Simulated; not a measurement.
## Be3ZnTe4 (P-4m2) at 2 levels of theory

One geometry, relaxed with PBE; plane waves with PAW potentials, scalar-relativistic. No spin polarisation. Gaps are the least over mesh and band path; pressure is positive in compression.

```cif
data_structure
_symmetry_space_group_name_H-M 'P-4m2'
_symmetry_Int_Tables_number 115
_cell_length_a 4.0850
_cell_length_b 4.0850
_cell_length_c 11.6567
_cell_angle_alpha 90.000
_cell_angle_beta 90.000
_cell_angle_gamma 90.000
_cell_volume 194.52
loop_
_atom_site_label
_atom_site_type_symbol
_atom_site_symmetry_multiplicity
_atom_site_Wyckoff_symbol
_atom_site_fract_x
_atom_site_fract_y
_atom_site_fract_z
_atom_site_occupancy
Be1 Be 1 a 0.00000 0.00000 0.00000 1
Be2 Be 2 f 0.50000 0.50000 0.23958 1
Zn1 Zn 1 d 0.00000 0.00000 0.50000 1
Te1 Te 2 g 0.50000 0.00000 0.11962 1
Te2 Te 2 g 0.00000 0.50000 0.35772 1
```

| level | cutoff (eV) | k mesh | gap (eV) | pressure (GPa) |
| --- | --- | --- | --- | --- |
| PBE | 420 | 8×8×4 | 1.96 | 0.0 |

Problem. What comes out on the same cell with r2SCAN?

Solution.
```json
{"level": "r2SCAN", "cutoff (eV)": "500", "k mesh": "8×8×4", "gap (eV)": "2.31", "pressure (GPa)": "-0.6"}
```

Spin-orbit coupling matters for the bands of heavy elements and is left out.

The structure comes from a generated guess; another structure or a mixture of phases may lie lower.

Wall times with 8 atoms in the input, where recorded: PBE cell relaxation, 1.7 min; PBE single point, 3.2 min; r2SCAN single point, 4.4 min. They ran on one thread of Intel Xeon 6975P-C (Granite Rapids). This isn't a like-for-like benchmark. The hosts were shared, so the times are rough. The program was a development build.
